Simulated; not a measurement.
# Mo2N under strain: Field gradients at the nuclei

The cell is a structure deposited in the COD, relaxed with PBE at fixed cell and then changed (z stretched by 1 %, ions relaxed).

```yaml
crystal:
  lattice:
    - [-2.10000, 2.10000, 4.04000]
    - [2.10000, -2.10000, 4.04000]
    - [2.10000, 2.10000, -4.04000]
  atoms:
    - { symbol: Mo, position: [0.25982, 0.25982, 0.00000] }
    - { symbol: Mo, position: [0.00982, 0.50982, 0.50000] }
    - { symbol: Mo, position: [0.49018, 0.99018, 0.50000] }
    - { symbol: Mo, position: [0.74018, 0.74018, 0.00000] }
    - { symbol: N, position: [0.00000, 0.00000, 0.00000] }
    - { symbol: N, position: [0.75000, 0.25000, 0.50000] }
```

Atom numbers follow the list; atoms alike are taken as one site, whose name carries the number of the first.

The numbers come from a DFT calculation (PBE, plane waves and PAW, scalar-relativistic, 420 eV cutoff, Γ-centred 16×16×16 k-points, Fermi–Dirac smearing 0.05 eV).

C_Q = eQV_zz/h, which is 24.18 MHz for Q = 1 b and V_zz = 10²¹ V/m²; η = (V_xx − V_yy)/V_zz.

95Mo: I = 5/2, Q = -22.00 mb; ¹⁴N: I = 1, Q = 20.44 mb. Quadrupole moments are those of Pyykkö's year-2017 table.

```
site  atoms (order as listed)     first shell  V_zz (10²¹ V/m²)     η  C_Q (MHz)
  Mo               1, 2, 3, 4   3 N at 2.10 Å             -4.46  0.60       2.37
   N                     5, 6  6 Mo at 2.10 Å              1.47  0.00      0.726
```

An axis of threefold or higher order runs through N, so V_zz lies along it and η is zero. At Mo V_zz stands upright on the plane through its three neighbours (within 1°).

With no gap above 0.1 eV, as in a metal, the gradients can converge slowly in k. Without spin–orbit coupling (the program notes it for Mo) the gradients can shift by some per cent, and by up to a factor of two, as the program warns. At this changed cell the PBE pressure is 7 GPa.

The run behind this (6 atoms in its input) took 1.7 min of wall time on one thread of Intel Xeon 6975P-C (Granite Rapids), with a peak memory of 1.1 GiB. The command was `dft run input.yaml --threads 1 --pin off --max-ram 3072MiB --backend cpu --events-out ev --progress --plain --runs-dir out`. The host was shared, and the program was a development build.
